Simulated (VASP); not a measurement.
# Mo: free atom by spin multiplicity

Mo, atom in box, 1 atom in the cell. PBE, fixed spin multiplicity; PAW potentials Mo_sv (PBE set).

Vacuum (Å): 15.

## Input

INCAR.step1:
```
SYSTEM = Mo
ALGO = All
EDIFF = 1E-5
ENCUT = 700
GGA = PE
ISMEAR = 0
ISPIN = 2
ISYM = 0
LASPH = .True.
LCHARG = .False.
LMAXMIX = 4
LORBIT = 11
LREAL = .False.
LWAVE = .False.
MAGMOM = 4
NBANDS = 17
NELM = 70
NUPDOWN = 4
PREC = Accurate
SIGMA = 0.002
```

INCAR.step2, as INCAR.step1 but for:
```
- MAGMOM = 4
- NUPDOWN = 4
+ MAGMOM = 6
+ NUPDOWN = 6
```

INCAR.step3 changes the same tags again: MAGMOM = 8; NUPDOWN = 8.

KPOINTS:
```
k-points
0
Gamma
  1 1 1
```

POSCAR:
```
Mo
1.0
   15.0000000000      0.0000000000      0.0000000000
    0.0000000000     15.3000000000      0.0000000000
    0.0000000000      0.0000000000     15.6000000000
Mo
1
Direct
    0.5000000000      0.5000000000      0.5000000000
```

Commands (each step's output is kept before the next begins):
```
cat potpaw_PBE.64/Mo_sv/POTCAR > POTCAR
cp INCAR.step1 INCAR
mpirun -np 4 vasp_gam > vasp.out
rm WAVECAR CHG
cp INCAR.step2 INCAR
mpirun -np 4 vasp_gam > vasp.out
rm WAVECAR CHG
cp INCAR.step3 INCAR
mpirun -np 4 vasp_gam > vasp.out
```

## Result

- Unpaired electrons plus one, at the lowest energy: 7
- Energy of the lowest multiplicity (eV, against VASP's reference atom): -4.65

Energy by multiplicity:

| Unpaired electrons plus one | Energy (eV) | Whole occupations |
|---|---|---|
| 5 | 1.529 | yes |
| 7 | 0.000 | yes |
| 9 | 36.114 | yes |

Limits: A fixed number of unpaired electrons doesn't make a pure spin state.

VASP 6.6.1 took 1002 s on 4 cores (AMD EPYC 7R13 (Zen 3)), a shared host.
